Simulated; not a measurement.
# MoSSe: the cell at several levels of theory

The task here is to estimate one member of a computed series from the others.

Program: an electronic-structure code. PAW datasets, plane waves, zero pressure. (Calculated; spin-unpolarised; the phase may be known or hypothetical.)

## Starting point

The sheet's in-plane cell has a = 3.572 Å, b = 3.572 Å (γ = 120.0°), and its outermost atoms lie 3.49 Å apart along the normal. Around Mo lie 3 Se at 2.70 Å and 3 S at 2.70 Å; around S lie 3 Mo at 2.70 Å; around Se lie 3 Mo at 2.70 Å.

The structure in full:

```xyz
3
Lattice="3.5719 0.0000 0.0000 -1.7860 3.0934 0.0000 0.0000 0.0000 18.0000" Properties=species:S:1:pos:R:3 pbc="T T F"
Mo    0.0000    2.0623    9.0000
S     1.7860    1.0311   10.7438
Se    1.7860    1.0311    7.2562
```
Periodic in the plane only; c spans the vacuum.

The first run:

Input file input.yaml:

```yaml
crystal:
  lattice:
    - [3.571936595, 0.0, 0.0]
    - [-1.7859682975, 3.093387832, 0.0]
    - [0.0, 0.0, 18.0]
  atoms:
    - { symbol: Mo, position: [0.3333333333, 0.6666666667, 0.5] }
    - { symbol: S, position: [0.6666666667, 0.3333333333, 0.5968766706] }
    - { symbol: Se, position: [0.6666666667, 0.3333333333, 0.4031233294] }
  periodic: [true, true, false]
kpoints:
  mp_grid: { grid: [12, 12, 1] }
hamiltonian:
  xc: pbe
scf:
  occupations: { method: fermi_dirac, width: 0.02 }
relax:
  f_tol: 0.005
  cell: {}
```

Among the steps run: PBE: cell and atoms; r2SCAN: cell and atoms; Relaxing with PBEsol; Relaxation with LDA; HSE06: cell and atoms.

One of the session's tables, all rows but one given; the rest of the session is left out.

```
 level  a (Å)  area (Å²/atom)
   PBE  3.251           3.052
r2SCAN  3.250           3.049
PBEsol  3.203           2.962
   LDA      ?               ?
 HSE06  3.215           2.983
```

Q: Estimate the row for LDA from the others.

The run gave: a (Å): 3.181; area (Å²/atom): 2.922. In the column «a (Å)» it is the lowest.

What this shows: The first relaxation changed the area by -17.1 % from the start. LDA gives the smallest cell and PBE the largest; they differ by 4.4 % in area, a mean of 2.2 % in length. The meshes differ: PBE 12×12×1, r2SCAN 12×12×1, PBEsol 12×12×1, LDA 12×12×1, HSE06 6×6×1.

Caveats from the session: Warnings in the runs' records: band table not solved further, xc potential rough in thin density, slab cell height set.

Wall times with 3 atoms in the input: PBE relaxation, 17 s; PBEsol relaxation, 19 s; r2SCAN relaxation, 21 s; LDA relaxation, 25 s; HSE06 relaxation, 2.8 min. They ran on one NVIDIA H100 GPU, with 2 threads of AMD EPYC 7R13 (Zen 3). This isn't a like-for-like benchmark. The hosts were shared, and the program was a development build.
